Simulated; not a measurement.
Theory: DFT PBE, scalar-relativistic, plane waves, PAW. All cells share a 420 eV cutoff and Γ-centred k meshes spaced at most about 0.3 Å⁻¹ (about 0.25 or finer for metals, 2π included). No spin polarisation in the final relaxations.

These are static total energies at zero pressure. All come from trial cells, and lower structures may exist.

Question: Which of these relaxed structures of Si3Ag is the lowest in energy?
A.

```
Si Ag
1.0
     2.81586    0.00000    0.00000
    -1.40793    2.43861    0.00000
     0.00000    0.00000    9.12576
Si Ag
3 1
Cartesian
  0.0000 0.0000 0.0000
  1.4079 0.8129 6.9742
  1.4079 0.8129 2.1516
  0.0000 0.0000 4.5629
```

B.

```
Si Ag
1.0
     0.00000    3.19401    3.19401
     3.19401    0.00000    3.19401
     3.19401    3.19401    0.00000
Si Ag
3 1
Direct
  0.25000 0.25000 0.25000
  0.75000 0.75000 0.75000
  0.50000 0.50000 0.50000
  0.00000 0.00000 0.00000
```

C.

```
Si Ag
1.0
    -2.57430    2.57430    2.57430
     2.57430   -2.57430    2.57430
     2.57430    2.57430   -2.57430
Si Ag
3 1
Cartesian
  2.5743 0.0000 0.0000
  0.0000 2.5743 0.0000
  0.0000 0.0000 2.5743
  0.0000 0.0000 0.0000
```

D.

```
Si Ag
1.0
     4.21978    0.00000    0.00000
     0.00000    4.21978    0.00000
     0.00000    0.00000    3.65705
Si Ag
3 1
Direct
  0.00000 0.00000 0.50000
  0.00000 0.50000 0.00000
  0.50000 0.00000 0.00000
  0.50000 0.50000 0.50000
```

Answer: C. It has space group Im-3m (No. 229); the next, A, with Si and Ag ordered on hcp sites, space group P-6m2 (No. 187), lies 46 meV/atom higher. Counting Si atoms around Ag (those within 1.25 times the shortest such distance or 1.15 times the sum of covalent radii), the lowest and the next both have Ag 6. Even the lowest lies +0.41 eV/atom against the elements.

A magnetic state wasn't ruled out in cells without spin, among them Im-3m, P-6m2, P4/mmm, Fm-3m. With atoms moved at random, Im-3m came back. Other cells relaxed within their symmetry can be saddle points. Some types were kept out of the candidates beforehand, so the set may lack a known form.

Cost: 4 of the runs behind this (PBE cell relaxation; inputs of 4 atoms) took 15 s to 3.7 min of wall time each, on one thread of Arm Neoverse V2. Launch command: `dft run input.yaml --threads 1 --pin off --max-ram 2560MiB --backend cpu --events-out ev --progress --plain --runs-dir out`. The hosts were shared, and the program was a development build.
